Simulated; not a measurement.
## C started on a P site in zincblende GaP, 64 atoms, charge +1

All numbers come from an electronic-structure code (PAW, plane waves, no spin–orbit coupling) at the single k point (¼, ¼, ¼) without its symmetry partners. The atoms were relaxed with PBEsol in a fixed cell; other functionals are single points on those atoms unless said otherwise. The valence top and gap of the host come from its small cell on a dense mesh, with the band extrema sought between the mesh points, lined up by the mean potential, PBEsol gap 1.45 eV, r²SCAN gap 1.83 eV. The charge correction uses an assumed dielectric constant of 11.1.

Cell: a = 10.877 Å, b = 10.877 Å, c = 10.877 Å, α = 90.00°, β = 90.00°, γ = 90.00°.

Nearest atoms after relaxation, from the placed atom (for vacancies from the middle of the vacant sites): Ga at 2.02 Å, Ga at 2.03 Å, Ga at 2.03 Å, Ga at 2.03 Å.

Chemical potentials μ are those of reference phases of the elements at zero temperature by the same functional (the usual solids, diamond for C, grey Sn, and the molecules H2, N2, O2, F2, Cl2, Br2 and S8).

```tsv
functional	E(defect) − E(host) − Σ nμ + q·E_VBM (eV)	monopole (eV)	alignment (eV)	formation energy at E_F = VBM (eV)	moment (μB)	wall time, shared host
PBEsol	3.15	0.17	-0.05	3.27	1.8	7.9 s on NVIDIA GB200 (relaxation)
```

(1) Estimate the formation energy and moment that r²SCAN gives on these atoms.

(2) How does the monopole term follow by hand for this cubic cell?

r²SCAN one-electron levels near the gap (the ten most localised at most), from the host's valence top, not corrected for the charge's images:

```
level (eV)  spin  filling  atoms sharing it  element of the atom with most weight
     -0.30    up     0.99              50.7                                spread
     -0.30    up     0.99              50.7                                spread
     -0.20  down     0.01              50.8                                spread
     -0.20  down     0.01              50.8                                spread
```

The charge may sit partly in a band of the host, at the cell's one k point and not at the band edge; then the formation energy is too high and the charge correction doesn't apply as it stands.

All elements are taken at their own reference at once; growth conditions shift these energies, within the limits that competing phases set.

One k point and a cell of this size can leave errors of several tenths of an eV in such numbers.

Answers

(1) 3.42 eV at E_F = VBM (3.31 eV before the monopole term 0.17 eV and the alignment -0.06 eV), moment 2.0 μB.

(2) q²·α·e²/(4πε₀)/(2εL) with the Madelung constant α = 2.837 and e²/4πε₀ = 14.40 eV·Å: 1 × 2.837 × 14.40 / (2 × 11.1 × 10.877) = 0.17 eV.
